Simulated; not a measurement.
**K4TeBr2 (Cmmm) at 2 levels of theory**

One geometry, relaxed with PBE; plane waves with PAW potentials, scalar-relativistic. No spin polarisation. Gaps are the least over mesh and band path; pressure is positive in compression.

```xyz
7
Lattice="3.1415 -8.5812 0.0000 3.1415 8.5812 0.0000 0.0000 0.0000 5.9211" Properties=species:S:1:pos:R:3 pbc="T T T"
K     3.1415   -6.4620    2.9605
K     3.1415    6.4620    2.9605
K     3.1415   -1.8356    0.0000
K     3.1415    1.8356    0.0000
Te    0.0000    0.0000    0.0000
Br    3.1415   -3.0181    2.9605
Br    3.1415    3.0181    2.9605
```

| level | cutoff (eV) | k mesh | gap (eV) | pressure (GPa) |
| --- | --- | --- | --- | --- |
| PBE | 420 | 6×6×6 | 2.08 | 0.0 |

Problem. What comes out on the same cell with r2SCAN?

Solution.
```csv
level,cutoff (eV),k mesh,gap (eV),pressure (GPa)
r2SCAN,500,6×6×6,2.48,-0.3
```

Spin-orbit coupling matters for the bands of heavy elements and is left out.

It was reached by relaxing an invented guess, and it needn't be the stable form of this composition.

Time and hardware: 4 of the runs behind this (inputs of 7 atoms) took 62 s to 4.6 min of wall time each, on one thread of Intel Xeon Platinum 8488C (Sapphire Rapids). The hosts were shared, so the times are rough. The program was a development build.
